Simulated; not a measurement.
Level of theory: DFT PBE, scalar-relativistic, plane waves, PAW. Cutoff 420 eV, Γ-centred meshes of about 0.25 Å⁻¹ or finer for metals and 0.3 Å⁻¹ for insulators (2π included), Gaussian smearing. No spin polarisation.

This relaxed InGaO cell comes from a structure search over trial cells.

```
CELL_PARAMETERS angstrom
3.14322 0.00000 0.00000
-1.57161 2.72211 0.00000
0.00000 0.00000 14.44790
ATOMIC_POSITIONS crystal
In 0.33333 0.66667 0.60223
In 0.66667 0.33333 0.39777
Ga 0.00000 0.00000 0.08712
Ga 0.00000 0.00000 0.91288
O 0.33333 0.66667 0.13747
O 0.66667 0.33333 0.86253
```

Wave vectors count in units of this cell's reciprocal vectors.

Question: Is this structure dynamically stable?

Answer: It is unstable on this q mesh. The phonons on a 3×3×1 q mesh of the computed 6-atom cell go imaginary, to 29i cm⁻¹ at q = (0.00, 0.33, 0.00). (Phonon run: 12×12×4 k mesh, Gaussian smearing of 0.10 eV.) A kick in a repeat of the cell lowered it by 4 meV/atom on a coarse mesh, into P1, which no converged run confirmed. In has 6 In at 3.14 Å and 3 In at 3.47 Å; around Ga lie 3 O at 1.96 Å and 1 Ga at 2.52 Å; O has 3 Ga at 1.96 Å. The phonon run warned that its eigensolver hadn't fully converged.

Weakly bound directions are ill-defined at this level, which has no dispersion term. Phonons of metals hang on the k mesh and the smearing.

Wall-clock times, where recorded: PBE cell relaxation (6 atoms), 5.2 min on one thread; PBE phonon run, 25 min on 3 threads. They ran on Intel Xeon at 2.5 GHz (Skylake/Cascade Lake). This isn't a like-for-like benchmark. The hosts were shared, so the times are rough. The program was a development build.
